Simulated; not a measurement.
Below is a relaxed structure of LaBe2. The cell was found from a structure generator's guess, not taken from experiment.

Theory: DFT PBE, scalar-relativistic, plane waves, PAW. Cutoff 420 eV, Γ-centred mesh, Gaussian smearing, no spin polarisation.

```yaml
crystal:
  lattice:
    - [-2.06009, 2.06009, 6.83927]
    - [2.06009, -2.06009, 6.83927]
    - [2.06009, 2.06009, -6.83927]
  atoms:
    - { symbol: La, position: [0.75000, 0.25000, 0.50000] }
    - { symbol: La, position: [0.00000, 0.00000, 0.00000] }
    - { symbol: Be, position: [0.16449, 0.66449, 0.50000] }
    - { symbol: Be, position: [0.58551, 0.58551, 0.00000] }
    - { symbol: Be, position: [0.33551, 0.83551, 0.50000] }
    - { symbol: Be, position: [0.41449, 0.41449, 0.00000] }
```

The zero of energy is the elements' standard structures at the same level; no fitted shifts are applied.

Q: Find its symmetry and describe it.

A: I4_1/amd (No. 141), the ThSi2 type. Conventional cell: a = 4.120 Å, c = 13.679 Å. La has 12 Be at 3.05–3.14 Å and 8 La at 3.99–4.12 Å; around Be lie 3 Be at 2.33–2.34 Å and 6 La at 3.05–3.14 Å.

Q: How far does it lie from the elements in energy?

A: +0.23 eV/atom. The separate elements lie lower, so it is unstable against them.

Q: Is it a metal?

A: Yes, bands cross the Fermi level on the 10×10×10 mesh.

Q: From what recipe could a structure generator have reached it?

A: One such recipe: species swapped into a database cell of EuSi2 (I4_1/amd, No. 141). Other recipes can lead to the same cell.

The last run used a 10×10×10 mesh for its 6-atom cell and Gaussian smearing of 0.10 eV. A structure relaxed within its symmetry needn't be a true minimum. Another cell of the same search, in P3m1, lies 163 meV/atom lower, so this cell isn't the stable form at this level.

Timing: 3 of the runs behind this (PBE cell relaxation; inputs of 6 atoms) needed 40 s to 3.2 min of wall time each, on one thread of Intel Xeon at 2.7 GHz. Launch command: `dft run input.yaml --threads 1 --pin off --max-ram 2560MiB --backend cpu --events-out ev --progress --plain --runs-dir out`. The hosts were shared with other jobs. The program was a development build.
